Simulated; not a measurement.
Theory: DFT PBE, scalar-relativistic, plane waves, PAW. All cells share a 420 eV cutoff and Γ-centred k meshes spaced at most about 0.3 Å⁻¹ (about 0.25 or finer for metals, 2π included). Spin is collinear.

Temperature and zero-point effects are left out.

**Question.** Order these relaxed structures of Sr₂NiS₃ by energy, lowest first, with the energy over the lowest of them.
A.
(parallel moments up to 1.2 μB)
```xyz
6
Lattice="3.9090 0.0000 0.0000 0.0000 3.9090 0.0000 0.0000 0.0000 10.0230" Properties=species:S:1:pos:R:3 pbc="T T T"
Sr    0.0000    0.0000    9.2335
Sr    1.9545    1.9545    5.3720
Ni    1.9545    1.9545    1.9512
S     0.0000    0.0000    6.2981
S     1.9545    1.9545    9.7689
S     0.0000    0.0000    2.4568
```

B.
(parallel moments up to 0.2 μB)
```xyz
6
Lattice="4.3579 0.0000 0.0000 0.0000 4.3579 0.0000 0.0000 0.0000 7.6412" Properties=species:S:1:pos:R:3 pbc="T T T"
Sr    2.1790    2.1790    2.0551
Sr    2.1790    2.1790    5.5861
Ni    0.0000    0.0000    0.0000
S     0.0000    2.1790    0.0000
S     2.1790    0.0000    0.0000
S     0.0000    0.0000    3.8206
```

C.
(parallel moments up to 0.2 μB)
```xyz
6
Lattice="2.0783 -7.9153 0.0000 2.0783 7.9153 0.0000 0.0000 0.0000 4.3824" Properties=species:S:1:pos:R:3 pbc="T T T"
Sr    2.0783    5.7949    2.1912
Sr    2.0783   -5.7949    2.1912
Ni    2.0783    0.0000    0.0000
S     2.0783    2.3460    0.0000
S     2.0783   -2.3460    0.0000
S     2.0783    0.0000    2.1912
```

**Answer.** C (0 meV/atom), B (175 meV/atom), A (249 meV/atom). Forms: C Cmmm; B P4/mmm; A P4mm. Counting S atoms around Ni and Sr (those within 1.25 times the shortest such distance or 1.15 times the sum of covalent radii; a plus sign parts nearer from farther groups; a slash parts the counts of unlike sites): C has Sr 6, Ni 4; B has Sr 4+4, Ni 4; A has Sr 4/5+1, Ni 1. All come from invented guesses.

No Hubbard U is applied to the 3d shell of Ni. Another magnetic order may lie lower. Cells relaxed within their symmetry can be saddle points. Some candidate types were left out of the draw beforehand, so a known form may be missing.
